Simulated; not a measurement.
# From a trial cell to the properties of zincblende-structured YC

Computed with an electronic-structure code (plane waves, PAW, 420 eV cutoff): PBEsol, scalar-relativistic, no spin polarisation, Γ-centred 10×10×10 mesh, 0.05 eV Gaussian smearing. The datasets are the program's generated set soft_2.

The structure was built from a prototype; whether the compound forms in it isn't claimed.

Starting cell:

```yaml
crystal:
  lattice:
    - [0.00000, 2.71355, 2.71355]
    - [2.71355, 0.00000, 2.71355]
    - [2.71355, 2.71355, 0.00000]
  atoms:
    - { symbol: Y, position: [0.00000, 0.00000, 0.00000] }
    - { symbol: C, position: [0.25000, 0.25000, 0.25000] }
```

The first steps of the search for zero pressure:

```
run   level    k-mesh        kind  V (Å³/atom)  P (GPa)  gap on the mesh (eV)
  1  PBEsol  10×10×10  fixed cell        19.98     -1.7                 metal
```

(1) At which volume does PBEsol reach zero pressure?

Answer:

(1) 19.58 Å³/atom, about 2.0 % under the start.

The steps that followed:

```
run   level    k-mesh        kind  V (Å³/atom)  P (GPa)  E − E(final) (meV/atom)  gap on the mesh (eV)
  2  PBEsol  10×10×10  fixed cell        19.75     -0.8                      0.4                 metal
  3  PBEsol  10×10×10  fixed cell        19.58      0.0                      0.0                 metal
```

The final structure (symmetry read at 0.01 Å). The structure is cubic, space group F-43m (No. 216). The conventional cell has a = 5.391 Å, b = 5.391 Å, c = 5.391 Å, α = 90.00°, β = 90.00°, γ = 90.00°. Around Y (site symmetry -43m) lie 4 C at 2.33 Å. C (site symmetry -43m) has 4 Y at 2.33 Å as nearest neighbours. (Shells end 15 % past the nearest neighbour.)

- At the final geometry the gap, band path included, is zero (metallic).
- The equation of state gives B0 = 89 GPa and B0′ = 3.7.
- Against the elements' standard states, run alike and uncorrected, the formation energy is 0.50 eV/atom, so this structure is unstable against them at this level.

**What lies behind the numbers.**

The calculation's cell holds 15 valence electrons, an odd number. Without magnetic order each band takes two, so one stays part-filled and the crystal must be a metal. (Only strong correlation, outside this picture, could make a Mott insulator of it.)

Spin polarisation wasn't tried.

Timing: 8 of the runs behind this (PBEsol single point; inputs of 2 atoms) took 1.2 to 5.5 s of wall time each (median 1.2 s), on 4 threads (processor not recorded). The program was a development build.
